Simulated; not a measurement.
SiC (honeycomb monolayer), relaxed with r2SCAN: 9 runs, each a construction of maximally localised Wannier functions. In-plane lattice: a = 3.078 Å, b = 3.078 Å, γ = 120.0°; thickness between the outer nuclei 0.00 Å. Si has 3 C at 1.78 Å; C has 3 Si at 1.78 Å. No magnetic order. The prototype was imposed, so other structures may be more stable.

```yaml
crystal:
  lattice:
    - [3.07845, 0.00000, 0.00000]
    - [-1.53922, 2.66601, 0.00000]
    - [0.00000, 0.00000, 24.60000]
  atoms:
    - { symbol: Si, position: [0.33333, 0.66667, 0.33333] }
    - { symbol: C, position: [0.66667, 0.33333, 0.33333] }
```
Two periodic directions, a and b.

Windows count from the top of the filled bands; a dash means that no such window was set (without an outer window there is no disentanglement). Rows marked drawn have settings drawn at random (some not listed).

```json
{"functional": "PBE", "SCF mesh": "9×9×1", "trial orbitals": "C s, C p", "functions": "4", "mesh": "6×6×1", "window (eV)": "–", "frozen (eV)": "–", "settings": "chosen", "Ω total (Å²)": "5.03", "Ω invariant (Å²)": "4.20", "largest spread (Å²)": "2.13", "least projectability": "0.83", "interpolation miss of the model's filled bands (eV, to the nearest computed level)": "0.051"}
{"functional": "PBE", "SCF mesh": "9×9×1", "trial orbitals": "C s, C p", "functions": "4", "mesh": "12×12×1", "window (eV)": "–", "frozen (eV)": "–", "settings": "chosen", "Ω total (Å²)": "5.34", "Ω invariant (Å²)": "4.51", "largest spread (Å²)": "2.29", "least projectability": "0.82", "interpolation miss of the model's filled bands (eV, to the nearest computed level)": "0.002"}
{"functional": "PBE", "SCF mesh": "9×9×1", "trial orbitals": "C p", "functions": "3", "mesh": "6×6×1", "window (eV)": "–", "frozen (eV)": "–", "settings": "chosen", "Ω total (Å²)": "5.81", "Ω invariant (Å²)": "5.60", "largest spread (Å²)": "2.21", "least projectability": "0.63", "interpolation miss of the model's filled bands (eV, to the nearest computed level)": "0.072"}
{"functional": "r2SCAN", "SCF mesh": "9×9×1", "trial orbitals": "C s, C p", "functions": "4", "mesh": "6×6×1", "window (eV)": "–", "frozen (eV)": "–", "settings": "chosen", "Ω total (Å²)": "4.97", "Ω invariant (Å²)": "4.14", "largest spread (Å²)": "2.08", "least projectability": "0.83", "interpolation miss of the model's filled bands (eV, to the nearest computed level)": "0.051"}
{"functional": "r2SCAN", "SCF mesh": "9×9×1", "trial orbitals": "C p", "functions": "3", "mesh": "6×6×1", "window (eV)": "–", "frozen (eV)": "–", "settings": "chosen", "Ω total (Å²)": "5.65", "Ω invariant (Å²)": "5.46", "largest spread (Å²)": "2.18", "least projectability": "0.65", "interpolation miss of the model's filled bands (eV, to the nearest computed level)": "0.063"}
{"functional": "PBE+SOC", "SCF mesh": "9×9×1", "trial orbitals": "C s, C p", "functions": "8", "mesh": "6×6×1", "window (eV)": "–", "frozen (eV)": "–", "settings": "chosen", "Ω total (Å²)": "10.07", "Ω invariant (Å²)": "8.40", "largest spread (Å²)": "2.13", "least projectability": "0.83", "interpolation miss of the model's filled bands (eV, to the nearest computed level)": "–"}
{"functional": "PBE+SOC", "SCF mesh": "9×9×1", "trial orbitals": "C p", "functions": "6", "mesh": "6×6×1", "window (eV)": "–", "frozen (eV)": "–", "settings": "chosen", "Ω total (Å²)": "11.62", "Ω invariant (Å²)": "11.20", "largest spread (Å²)": "2.21", "least projectability": "0.63", "interpolation miss of the model's filled bands (eV, to the nearest computed level)": "–"}
{"functional": "PBE", "SCF mesh": "9×9×1", "trial orbitals": "C p (plain search)", "functions": "3", "mesh": "6×6×1", "window (eV)": "–", "frozen (eV)": "–", "settings": "drawn", "Ω total (Å²)": "5.81", "Ω invariant (Å²)": "5.60", "largest spread (Å²)": "2.21", "least projectability": "0.63", "interpolation miss of the model's filled bands (eV, to the nearest computed level)": "0.072"}
{"functional": "PBE", "SCF mesh": "9×9×1", "trial orbitals": "C s, C p, Si s, Si p (plain search)", "functions": "8", "mesh": "6×6×1", "window (eV)": "-26.0 to +18.6", "frozen (eV)": "-8.0 to +4.1", "settings": "drawn", "Ω total (Å²)": "10.58", "Ω invariant (Å²)": "8.51", "largest spread (Å²)": "1.72", "least projectability": "0.32", "interpolation miss of the model's filled bands (eV, to the nearest computed level)": "0.062"}
```

For C s, C p with PBE the spread goes 5.03 Å² (6×6×1), 5.34 Å² (12×12×1): finite differences on a coarse mesh understate it.

Only the levels marked +SOC include spin-orbit coupling.

Time and hardware: 9 timed runs behind this (inputs of 2 atoms) took 7 to 48 s of wall time each (median 25 s), on one NVIDIA H100 GPU, with 2 threads of AMD EPYC 7R13 (Zen 3). The hosts were shared, so the times are rough. The program was a development build.
